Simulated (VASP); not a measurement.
# Settings for GaP: Bader charges

GaP, F-43m (no. 216), 2 atoms in the cell. PBE, Bader analysis of the density; PAW potentials Ga_d, P (PBE set). VASP 6.6.1.

Wanted: Bader charges within 0.02 e; Bader volumes within 2 %.

Bader charges: positive where electrons are lost; found after the run by Yu and Trinkle's weights, with regions from AECCAR0 + AECCAR2 (from CHGCAR where LAECHG is off, as in the naive input) and electrons from CHGCAR.

POSCAR:
```
GaP
1.0
    0.0000000000      2.7252500000      2.7252500000
    2.7252500000      0.0000000000      2.7252500000
    2.7252500000      2.7252500000      0.0000000000
Ga P
1 1
Direct
    0.0000000000      0.0000000000      0.0000000000
    0.7500000000      0.7500000000      0.7500000000
```

The series start from Fine FFT grid: 60 × 60 × 60; Cutoff ENCUT (eV): 500; k mesh: 7 × 7 × 7; PREC: Accurate. Each series keeps the choices made before it, and each single choice may use up half of a tolerance.

## Fine FFT grid

| Fine FFT grid | Bader charges, largest deviation (e) | Bader volumes, largest deviation against the largest value | SCF iterations | Time (s) |
|---|---|---|---|---|
| 36 × 36 × 36 | 0.022 | 0.65 % | 12 | 4.4 |
| 48 × 48 × 48 | 0.013 | 0.4 % | 12 | 5.2 |
| 60 × 60 × 60 | 0.008 | 0.26 % | 12 | 4.8 |
| 90 × 90 × 90 | 0.003 | 0.091 % | 12 | 9.8 |
| 126 × 126 × 126 (reference) | 0.000 | 0 % | 12 | 21 |

Chosen: 60 × 60 × 60, the loosest value from which every tighter one stays within half of the tolerance.

## Cutoff ENCUT (eV)

| Cutoff ENCUT (eV) | Bader charges, largest deviation (e) | Bader volumes, largest deviation against the largest value | SCF iterations | Time (s) |
|---|---|---|---|---|
| 300 | 0.015 | 0.19 % | 12 | 3.4 |
| 400 | 0.006 | 0.044 % | 12 | 4.5 |
| 500 | 0.000 | 0.024 % | 12 | 4.8 |
| 700 (reference) | 0.000 | 0 % | 12 | 6.3 |

Chosen: 400.

## k mesh

| k mesh | Bader charges, largest deviation (e) | Bader volumes, largest deviation against the largest value | SCF iterations | Time (s) |
|---|---|---|---|---|
| 3 × 3 × 3 | 0.074 | 1.5 % | 12 | 3.0 |
| 5 × 5 × 5 | 0.013 | 0.26 % | 12 | 3.5 |
| 7 × 7 × 7 | 0.003 | 0.056 % | 12 | 4.5 |
| 9 × 9 × 9 | 0.001 | 0.012 % | 12 | 6.2 |
| 12 × 12 × 12 (reference) | 0.000 | 0 % | 12 | 9.6 |

Chosen: 7 × 7 × 7.

## PREC

| PREC | Bader charges, largest deviation (e) | Bader volumes, largest deviation against the largest value | SCF iterations | Time (s) |
|---|---|---|---|---|
| Accurate | 0.000 | 0 % | 12 | 4.5 |
| Normal | 0.000 | 0 % | 12 | 3.3 |

Chosen: Accurate; no other choice that stays within half of the tolerance saves 30 % of the time.

## All choices together

| Input | Bader charges, largest deviation (e) | Bader volumes, largest deviation against the largest value | Time (s) |
|---|---|---|---|
| pseudo valence density as the reference, default grid (naive) | 0.023 | 0.36 % | 2.8 |
| chosen settings | 0.012 | 0.24 % | 4.5 |
| reference settings throughout | 0.000 | 0 % | 28 |

The tolerance is met.

Values of the reference run: Bader charges: 0.8345, -0.8345 e; Bader volumes: 15.25, 25.23 Å³.

## The input

INCAR:
```
SYSTEM = GaP
PREC = Accurate ; ENCUT = 400
EDIFF = 1E-6 ; ISMEAR = 0
SIGMA = 0.02 ; LASPH = .TRUE.
LREAL = .FALSE. ; ALGO = Normal
NELM = 120 ; LWAVE = .FALSE.
LCHARG = .TRUE. ; NBANDS = 16
KPAR = 2 ; GGA = PE
LAECHG = .TRUE. ; LORBIT = 11
NGXF = 60 ; NGYF = 60
NGZF = 60
```

KPOINTS:
```
Automatic mesh
0
Gamma
  7 7 7
  0 0 0
```

Commands:
```
cat potpaw_PBE.64/Ga_d/POTCAR potpaw_PBE.64/P/POTCAR > POTCAR
mpirun -np 2 vasp_std > vasp.out
# then, outside VASP: Bader regions from AECCAR0 + AECCAR2, electrons from CHGCAR
```

Limits: the charges usually drift with the spacing of the fine grid, so the finest grid run can still be off by some thousandths to hundredths of an electron.

The chosen input took VASP 6.6.1 4.5 s on 2 cores (Intel Xeon 6975P-C (Granite Rapids)), a shared host.

## An input that fails: density file switched off

It ends without the result that was asked for.

Changes against the starting input:
```
- LCHARG = True
+ LCHARG = False
```
